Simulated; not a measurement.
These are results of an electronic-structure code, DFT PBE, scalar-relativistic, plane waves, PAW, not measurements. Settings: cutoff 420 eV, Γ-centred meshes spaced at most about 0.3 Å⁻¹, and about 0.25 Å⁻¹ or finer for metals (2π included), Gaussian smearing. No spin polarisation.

These are static total energies at zero pressure.

Two relaxed structures of TlRuS3:

A.

```
Tl Ru S
1.0
     4.71653    0.00000    0.00000
     0.00000    4.71653    0.00000
     0.00000    0.00000    4.71653
Tl Ru S
1 1 3
Cartesian
  2.3583 2.3583 2.3583
  0.0000 0.0000 0.0000
  2.3583 0.0000 0.0000
  0.0000 2.3583 0.0000
  0.0000 0.0000 2.3583
```

B.

```
Tl Ru S
1.0
     3.30466    1.90794    2.79638
    -3.30466    1.90794    2.79638
     0.00000   -3.81589    2.79638
Tl Ru S
1 1 3
Direct
  0.49830 0.49830 0.49830
  0.92284 0.92284 0.92284
  0.02348 0.47207 0.02348
  0.47207 0.02348 0.02348
  0.02348 0.02348 0.47207
```

Problem. Which is lower in energy, and by how much?

Solution. B is lower, by 138 meV/atom. A has the cubic perovskite type, space group Pm-3m (No. 221), 21.0 Å³/atom and no gap on its mesh; B has space group R3m (No. 160), 21.2 Å³/atom and no gap. Counting S atoms around Ru and Tl (those within 1.25 times the shortest such distance or 1.15 times the sum of covalent radii, 1.27 where that leaves under three; a plus sign parts nearer from farther groups; the shortest distance is added where it exceeds 1.18 times the sum of covalent radii), A has Tl 12 from 3.3 Å, Ru 6 and B has Tl 12 from 3.2 Å, Ru 3+3. In A, Tl is surrounded by 12 S at 3.34 Å; Ru is surrounded by 6 S at 2.36 Å; around S lie 2 Ru at 2.36 Å, 4 Tl at 3.34 Å and 8 S at 3.34 Å. In B, Tl has 9 S at 3.22–3.31 Å, 3 S at 3.55 Å, 1 Ru at 3.56 Å and 3 Ru at 3.89 Å; Ru is surrounded by 3 S at 2.22 Å, 3 S at 2.71 Å, 1 Tl at 3.56 Å and 3 Tl at 3.89 Å; around S lie 1 Ru at 2.22 Å, 1 Ru at 2.71 Å, 2 S at 2.96 Å, 3 Tl at 3.22–3.31 Å, 4 S at 3.40 Å and 1 Tl at 3.55 Å. Both come from invented guesses. The lowest form computed isn't among them: it has the hexagonal perovskite (2H) type, space group P6_3/mmc (No. 194), 22.3 Å³/atom and lies 159 meV/atom below the best shown.

Spin–orbit coupling, which can matter for Tl, is left out. In Pm-3m, R3m an odd number of electrons in the primitive cell allows no gap without spin; a larger cell or a magnetic state could open one. Cells relaxed within their symmetry can be saddle points. Some candidate types were left out of the draw beforehand, so a known form may be missing.
